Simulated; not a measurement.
All numbers below come from DFT PBE, scalar-relativistic, plane waves, PAW. Settings: cutoff 420 eV, Γ-centred meshes spaced at most about 0.3 Å⁻¹, and about 0.25 Å⁻¹ or finer for metals (2π included), Gaussian smearing. No spin polarisation.

Each guess is relaxed in cell and atoms at zero pressure, on a coarse mesh first where it starts far from rest and then on a converged one. The steps can't lower the symmetry of the start, but it can rise. Energies are static (0 K, no zero-point motion).

Two unrelaxed guesses for TaAl₄:

A.

```
Ta Al
1.0
     5.57238    0.00000    0.00000
     0.00000    5.57238    0.00000
     0.00000    0.00000    5.03668
Ta Al
2 8
Direct
  0.50000 0.50000 0.00000
  0.00000 0.00000 0.00000
  0.67385 0.82615 0.25178
  0.82615 0.32615 0.25178
  0.17385 0.32615 0.74822
  0.82615 0.67385 0.74822
  0.67385 0.17385 0.74822
  0.32615 0.82615 0.74822
  0.32615 0.17385 0.25178
  0.17385 0.67385 0.25178
```

B.

```
Ta Al
1.0
     4.48101    0.00000    0.00000
     0.00000    4.48101    0.00000
     0.00000    0.00000    4.48101
Ta Al
1 4
Direct
  0.50000 0.50000 0.50000
  0.50000 0.00000 0.00000
  0.00000 0.50000 0.00000
  0.00000 0.00000 0.50000
  0.00000 0.00000 0.00000
```

Task: Which guess leads to the lower structure, and by how much?

Result: A ends lower, by 0.99 eV/atom. A: P4/nbm at 15.6 Å³/atom → P4/nbm at 18.5 Å³/atom; B: Pm-3m at 18.0 Å³/atom → Pm-3m at 20.7 Å³/atom. Counting all near atoms (those within 1.25 times the shortest distance at each site; a plus sign parts nearer from farther groups; a slash parts the counts of unlike sites), the end of A has Ta 8, Al 8+2 and the end of B has Ta 12+8, Al 2/6. End of A. Conventional cell: a = 5.388 Å, c = 6.377 Å. Ta is surrounded by 8 Al at 2.74 Å; around Al lie 6 Al at 2.70–2.89 Å, 2 Ta at 2.74 Å and 2 Al at 3.26 Å. End of B. Conventional cell: a = 4.698 Å. Ta is surrounded by 12 Al at 3.32 Å; Al on a site of symmetry 4/mmm has 2 Al at 2.35 Å, 4 Ta at 3.32 Å and 8 Al at 3.32 Å; Al on a site of symmetry m-3m has 6 Al at 2.35 Å.

Ends held by symmetry can be saddle points. Neither end is the lowest form computed: that has Ta and Al ordered on fcc sites, space group R-3m (No. 166) and lies 255 meV/atom below the better end. Even the lowest of the cells shown lies +0.22 eV/atom against the elements. These runs have no spin–orbit coupling, which can matter for Ta. Some structure types and database cells were kept out of the candidates from the start, so a known form may be missing.
